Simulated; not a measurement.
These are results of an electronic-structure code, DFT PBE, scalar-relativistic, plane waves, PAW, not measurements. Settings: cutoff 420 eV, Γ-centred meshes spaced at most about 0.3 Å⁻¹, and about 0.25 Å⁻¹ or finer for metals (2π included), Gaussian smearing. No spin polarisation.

Formation energies are uncorrected and refer to the elements' standard structures at the same level (O₂ as a molecule).

These are static total energies at zero pressure. Only the structures computed here compete, so a lower one can exist. Kohn–Sham gaps at this level usually fall short of measured ones. The reference form of S is held partly by dispersion forces, which this level lacks.

A search for Zn₅S₃O₂ gave 4 distinct relaxed structures. Coordination counts O or S atoms around Zn (for each partner element, those within 1.25 times its shortest distance or 1.15 times the sum of covalent radii, where it is the nearest in units of that sum or under 1.3; the shortest distance is added where it exceeds 1.18 times the sum of covalent radii; a slash parts the counts of unlike sites). Cells relaxed within their symmetry can be saddle points.

Question: What is the best candidate for Zn₅S₃O₂?

Answer: The one with S and O ordered on zinc blende sites, space group Imm2 (No. 44), reached from: a relaxed cell, shaken at random and relaxed again. It has a = 3.629 Å, b = 18.178 Å, c = 5.042 Å, 16.6 Å³/atom, a gap of 0.70 eV on the mesh. Around Zn on a site of symmetry m lie 1 O at 2.00 Å and 3 S at 2.32–2.37 Å; around Zn on a second site of symmetry m lie 2 O at 2.09 Å and 2 S at 2.32–2.33 Å; S on a site of symmetry m is surrounded by 4 Zn at 2.32–2.37 Å; O has 4 Zn at 2.00–2.09 Å; 2 more sites not described. Its energy over the elements is −0.989 eV/atom. It lies below the elements, which doesn't yet make it stable against other compounds or structures. An observed structure of this formula, if there is one, may be missing.

```
Zn S O
1.0
    -1.81468    9.08891    2.52083
     1.81468   -9.08891    2.52083
     1.81468    9.08891   -2.52083
Zn S O
5 3 2
Direct
  0.78204 0.09636 0.68568
  0.41068 0.09636 0.31432
  0.06913 0.16890 0.90022
  0.58871 0.08871 0.50000
  0.26869 0.16890 0.09978
  0.67932 0.87824 0.80108
  0.87744 0.87744 0.00000
  0.07716 0.87824 0.19892
  0.27880 0.87342 0.40538
  0.46804 0.87342 0.59462
```

Question: How much higher is the R-3m structure with 13.8 Å³/atom and coordination Zn 6/6 from 2.3 Å (reached from: S and O ordered on rock salt sites)?

Answer: 0.30 eV/atom. It has no gap on its mesh.

Question: How much higher is the I4/mmm structure with 15.2 Å³/atom and coordination Zn 2/5/6 (reached from: S and O ordered on rock salt sites)?

Answer: 295 meV/atom. It has no gap on its mesh.
